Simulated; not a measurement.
One slab under several functionals: hcp Hf (10-10), 6 layers

All-electron LAPW, scalar-relativistic, no spin–orbit coupling; no spin polarisation. Each functional has its own bulk lattice constant and relaxed 1×1 slab, with 16 to 20 Å of vacuum and a dipole correction.

```tsv
functional	area (Å²)	γ (J/m²)	Φ (eV)	Δd12 (%)
LDA	15.41	2.06	?	-2.0
PBEsol	15.79	2.01	?	-4.2
PBE	16.24	1.85	3.85	-5.1
r²SCAN	16.15	2.05	3.86	-5.9
```

**Question.** Give the missing entry: row "LDA", column "Φ (eV)".

**Answer.** 4.12.

**Question.** What belongs in the row "PBEsol", column "Φ (eV)"?

**Answer.** 3.95.

Run times: 12 timed runs behind this took 30 s to 13 min of wall time each (median 3 min), on 2 threads of various AMD EPYC, Arm Neoverse and Intel Xeon processors. Shared hosts; development build.
